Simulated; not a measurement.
## CdCuCl₃ in 7 trial structures

CdCuCl₃ was placed in 7 structures, borrowed from other compounds or built from prototypes, and relaxed with PBEsol and then r2SCAN+rVV10 in a plane-wave code, symmetry kept. Energies are static, from a final single point; gaps are the least over its mesh and special points. Simulated, non-magnetic, generated structures, which need not be known phases.

```json
{"start": "NaFeF3 type (No. 63)", "ends in": "Cmcm", "volume (Å³/atom)": "19.36", "energy, r2SCAN+rVV10 (meV/atom)": "92", "gap, r2SCAN+rVV10 (eV)": "0.63", "shaken (PBEsol)": "not tested"}
{"start": "NaNbO3 type (No. 161)", "ends in": "R-3c", "volume (Å³/atom)": "22.13", "energy, r2SCAN+rVV10 (meV/atom)": "24", "gap, r2SCAN+rVV10 (eV)": "1.12", "shaken (PBEsol)": "not tested"}
{"start": "NaNbO3 type (No. 148)", "ends in": "R-3", "volume (Å³/atom)": "22.09", "energy, r2SCAN+rVV10 (meV/atom)": "0", "gap, r2SCAN+rVV10 (eV)": "1.92", "shaken (PBEsol)": "not tested"}
{"start": "CsInF3 type (No. 225)", "ends in": "Pm-3m", "volume (Å³/atom)": "20.65", "energy, r2SCAN+rVV10 (meV/atom)": "412", "gap, r2SCAN+rVV10 (eV)": "metal", "shaken (PBEsol)": "not tested"}
{"start": "KVCl3 type (No. 194)", "ends in": "P6_3/mmc", "volume (Å³/atom)": "19.68", "energy, r2SCAN+rVV10 (meV/atom)": "390", "gap, r2SCAN+rVV10 (eV)": "0.06", "shaken (PBEsol)": "not tested"}
{"start": "BiSbTe3 type (No. 160)", "ends in": "R3m", "volume (Å³/atom)": "22.33", "energy, r2SCAN+rVV10 (meV/atom)": "32", "gap, r2SCAN+rVV10 (eV)": "0.49", "shaken (PBEsol)": "returns (10 atoms)"}
{"start": "KZnF3 type (No. 221)", "ends in": "Pm-3m", "volume (Å³/atom)": "20.64", "energy, r2SCAN+rVV10 (meV/atom)": "417", "gap, r2SCAN+rVV10 (eV)": "metal", "shaken (PBEsol)": "falls 314 meV"}
```
Energies count from the lowest cell; the last column tells what a randomly displaced small cell does when relaxed without symmetry, which tests only the distortions that fit it.

Of the symmetric cells the lowest is the one started from NaNbO3 type (No. 148), which ends in R-3 (No. 148), 24 meV an atom below the next (NaNbO3 type (No. 161)). Other structures, not tried here, could lie lower.

The cells shaken are PBEsol's, whose volumes can differ from those tabled by ten per cent. The falls are PBEsol's, in meV an atom on the shaken cell's own mesh; a cell that falls isn't a minimum, and its place in the table may change once it distorts.

The cells in order of energy (the first three):
- NaNbO3 type (No. 148): R-3, 22.09 Å³ an atom. Cd is surrounded by 6 Cl at 2.62–2.64 Å; Cu is surrounded by 3 Cl at 2.24 Å; Cl is surrounded by 1 Cu at 2.24 Å and 2 Cd at 2.62–2.64 Å.
- NaNbO3 type (No. 161): R-3c, 22.13 Å³ an atom. Around Cd lie 6 Cl at 2.62–2.63 Å; around Cu lie 3 Cl at 2.22 Å; around Cl lie 1 Cu at 2.22 Å and 2 Cd at 2.62–2.63 Å.
- BiSbTe3 type (No. 160): R3m, 22.33 Å³ an atom. Cu has 3 Cl at 2.22 Å; Cd has 6 Cl at 2.64 Å; Cl has 3 Cd at 2.64 Å; Cl has 3 Cu at 2.22 Å.

The lowest symmetric cell:
```yaml
crystal:
  lattice:
    - [3.28254, 1.89517, 5.91840]
    - [-3.28254, 1.89517, 5.91840]
    - [0.00000, -3.79035, 5.91840]
  atoms:
    - { symbol: Cd, position: [0.66434, 0.66434, 0.66434] }
    - { symbol: Cd, position: [0.33566, 0.33566, 0.33566] }
    - { symbol: Cu, position: [0.92613, 0.92613, 0.92613] }
    - { symbol: Cu, position: [0.07387, 0.07387, 0.07387] }
    - { symbol: Cl, position: [0.08022, 0.74568, 0.42686] }
    - { symbol: Cl, position: [0.74568, 0.42686, 0.08022] }
    - { symbol: Cl, position: [0.42686, 0.08022, 0.74568] }
    - { symbol: Cl, position: [0.91978, 0.25432, 0.57314] }
    - { symbol: Cl, position: [0.25432, 0.57314, 0.91978] }
    - { symbol: Cl, position: [0.57314, 0.91978, 0.25432] }
```

The runs are scalar-relativistic, without spin-orbit coupling.

Wall-clock times with 5 to 10 atoms in the input: r2SCAN+rVV10 single point (7 runs), 6.4 to 56 s each; PBEsol relaxation (9 runs), 6.2 s to 15 min each; r2SCAN+rVV10 relaxation (7 runs), 17 s to 3.9 min each. They ran on 2 to 4 threads of various AMD EPYC, Arm Neoverse and Intel Xeon processors. Launch command of the longest: `dft run input.yaml --threads 2 --pin off --max-ram 2211MiB --backend cpu --events-out ev --progress --plain --runs-dir out`. This isn't a like-for-like benchmark. The hosts were shared, so the times are rough. The program was a development build.
